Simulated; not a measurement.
## All-electron single point on LaN

System: LaN in a typed cell, space group P4/nmm, 4 atoms, 18.72 Å³ an atom.

Lattice vectors (Å):
```
 0.0000  5.3100  5.3100
 2.6550  0.0000  2.6550
 2.6550  0.0000 -2.6550
```

```json
{"atom": "La1", "x": "0.9984", "y": "0.0016", "z (fractional)": "0.9984"}
{"atom": "N2", "x": "0.5056", "y": "0.4944", "z (fractional)": "0.5056"}
{"atom": "La3", "x": "0.5016", "y": "0.9984", "z (fractional)": "0.0016"}
{"atom": "N4", "x": "0.9944", "y": "0.5056", "z (fractional)": "0.4944"}
```

Method: PBE, scalar-relativistic with Dirac core shells (La 2p 3d 3p), point nuclei, basis target 0.025 meV an atom; all-electron full-potential LAPW. Sampling: 4×8×8 Γ-centred k-points, Fermi–Dirac smearing of 0.1 eV. No spin polarisation. The k mesh is on the coarse side. Atoms are numbered as listed.

Question: What stress does this run give?

Answer: 
All forces vanish by symmetry or stay under 0.004 eV/Å.

Pressure -0.03 GPa; stress xx yy zz yz xz xy (GPa, compression positive): -0.06 0.04 -0.06 0.00 0.00 0.00.

Time and hardware: the PBE single point behind this (4 atoms in its input) took 85 s on one thread (processor not recorded). The command was `dft run in.yaml --backend cpu --pin off --plain --threads 1 --events-out e.ndjson --runs-dir o`. The host was shared with other jobs. The program was a development build.
